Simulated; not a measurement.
## V2O5 (Imm2)

The calculation used an electronic-structure code, DFT PBE, scalar-relativistic, plane waves, PAW.

Cutoff 420 eV; k points 8×8×8 on the computed 7-atom cell (Γ-centred); Gaussian smearing, width 0.02 eV; no spin polarisation.

The structure is relaxed at this level of theory with its symmetry kept, and needn't be the ground state of this composition.

```yaml
crystal:
  lattice:
    - [-3.13101, 3.30904, 2.38558]
    - [3.13101, -3.30904, 2.38558]
    - [3.13101, 3.30904, -2.38558]
  atoms:
    - { symbol: V, position: [0.56663, 0.56663, 0.00000] }
    - { symbol: V, position: [0.91162, 0.41162, 0.50000] }
    - { symbol: O, position: [0.78143, 0.55666, 0.77523] }
    - { symbol: O, position: [0.56718, 0.35862, 0.20856] }
    - { symbol: O, position: [0.15005, 0.35862, 0.79144] }
    - { symbol: O, position: [0.24455, 0.74455, 0.50000] }
    - { symbol: O, position: [0.78143, 0.00620, 0.22477] }
```

(1) Formation energy from the elements' standard states (uncorrected)?

(2) Kohn–Sham band gap?

(3) Orbital (Löwdin) character of the top 1 eV of the valence band?

(4) Orbital (Löwdin) character of the lowest 1 eV of the conduction band?

(5) Bader charge by site (e)?

Answers

(1) -2.305 eV/atom.

(2) 1.26 eV.

(3) O 2p 95 %.

(4) V 3d 79 %, O 2p 19 %.

(5) V (1 in the cell) 2.22, V (1 in the cell) 2.24, O (2 in the cell) -0.95, O (2 in the cell) -0.92, O (1 in the cell) -0.70.

The cell was found from a structure generator's guess, not taken from experiment. Kohn–Sham gaps at this level usually fall short of measured ones. Löwdin shares on free-atom orbitals overweight diffuse shells in the empty bands.

Wall times with 7 atoms in the input, where recorded: PBE cell relaxation, 44 s; PBE single point, 80 s. They ran on one thread of AMD EPYC 9R45 (Zen 5). Launch command: `dft run input.yaml --threads 1 --pin off --max-ram 2560MiB --backend cpu --events-out ev --progress --plain --runs-dir out`. This isn't a like-for-like benchmark. The hosts were shared, so the times are rough. The program was a development build.
